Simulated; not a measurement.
Relaxing an invented Ge₄S₃ structure

Level of theory: DFT PBE, scalar-relativistic, plane waves, PAW. Cutoff 420 eV, Gaussian smearing, Γ-centred meshes. Cell and atoms relax first on a coarse mesh, the cell is then made exact in the group found at 0.06 to 0.08 Å, and last on a converged mesh; the steps can't lower the symmetry of their start. No spin polarisation.

The cell of Ge₄S₃ is invented: species swapped into a database cell of H3Pd4 (R-3m, No. 166), with S on the H sites and Ge on the Pd sites. Its size is a rough estimate.

```cif
data_structure
_symmetry_space_group_name_H-M 'R-3m:H'
_symmetry_Int_Tables_number 166
_cell_length_a 3.5133
_cell_length_b 3.5133
_cell_length_c 34.0221
_cell_angle_alpha 90.000
_cell_angle_beta 90.000
_cell_angle_gamma 120.000
_cell_volume 363.68
loop_
_atom_site_label
_atom_site_type_symbol
_atom_site_symmetry_multiplicity
_atom_site_Wyckoff_symbol
_atom_site_fract_x
_atom_site_fract_y
_atom_site_fract_z
_atom_site_occupancy
Ge1 Ge 6 c 0.00000 0.00000 0.12525 1
Ge2 Ge 6 c 0.33333 0.66667 0.04114 1
S1 S 6 c 0.00000 0.00000 0.26236 1
S2 S 3 b 0.33333 0.66667 0.16667 1
```

Formation energies are uncorrected and refer to the elements' standard structures at the same level.

**Question.** Describe the relaxed structure.

**Answer.** The symmetry stays R-3m (No. 166). The volume per atom grows by 15.2 %, from 17.3 to 19.9 Å³. The shortest distance goes from 2.27 Å (Ge–S) to 2.69 Å (Ge–S). Conventional cell: a = 3.696 Å, c = 35.395 Å. Ge on its first site has 6 S at 2.69 Å; Ge on its second site has 3 S at 2.69 Å and 3 Ge at 2.92 Å; S on a site of symmetry 3m has 6 Ge at 2.69 Å; S on a site of symmetry -3m is surrounded by 6 Ge at 2.69 Å.

```
Ge S
1.0
     1.84816    1.06704   11.79825
    -1.84816    1.06704   11.79825
     0.00000   -2.13407   11.79825
Ge S
4 3
Direct
  0.12062 0.12062 0.12062
  0.87938 0.87938 0.87938
  0.36146 0.36146 0.36146
  0.63854 0.63854 0.63854
  0.25890 0.25890 0.25890
  0.50000 0.50000 0.50000
  0.74110 0.74110 0.74110
```

**Question.** Give its energy and gap.

**Answer.** The energy over the elements is −0.01 eV/atom and the gap on the 12×12×12 mesh of the 7-atom cell is 0 eV (a metal).

The formation energy is too near zero to say whether this cell lies below the elements.

The last run used Gaussian smearing of 0.10 eV. The k mesh leaves some 4 meV/atom of noise in the energy of each metallic cell. The reference form of S is held partly by dispersion forces, which this level lacks. Symmetry constrained the relaxation, so the result can be a saddle point. Another cell of the same search, in Pmm2, lies 65 meV/atom lower, so this cell isn't the stable form at this level.

Cost: 3 of the runs behind this (PBE cell relaxation; inputs of 7 to 14 atoms) took 43 s to 9.6 min of wall time each, on 1 to 4 threads of Intel Xeon Platinum 8259CL (Skylake/Cascade Lake). Launch command of the longest: `dft run input.yaml --threads 4 --pin off --max-ram 10240MiB --backend cpu --events-out ev --progress --plain --runs-dir out`. The hosts were shared with other jobs. The program was a development build.
